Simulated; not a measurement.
Notes on ScAs

```xyz
2
Lattice="0.0000 2.7187 2.7187 2.7187 0.0000 2.7187 2.7187 2.7187 0.0000" Properties=species:S:1:pos:R:3 pbc="T T T"
As    2.7187    2.7187    2.7187
Sc    0.0000    0.0000    0.0000
```

The numbers come from plane-wave PAW DFT: r2SCAN, no spin polarisation, 500 eV, 11×11×11 Γ-centred k points, gaussian occupations (width 0.1558 eV). Nothing was relaxed.

Q: Is the cell too large or too small?

A: The pressure is 2.0 GPa (compression positive), so with the atoms held at these fractions the cell would first expand.

Q: Are the atoms at rest?

A: The forces vanish by the symmetry of the sites.

Q: How is the charge shared?

A: Bader charges in e: Sc +1.67, As -1.67. In the mean Sc gives up most and As takes most.

Q: What happens at the Fermi level?

A: It is a metal, with about 0.18 states/eV a cell as the mean within 0.25 eV of the Fermi level, mostly Sc d (61 %) and As p (35 %).

Origin: a known structure type with other elements, at an estimated volume, so it need not be a known compound. Caveats: wide smearing.

Run time: the run behind this (2 atoms in its input) needed 16 s (wall time) on one thread (processor not recorded). The program was a development build.
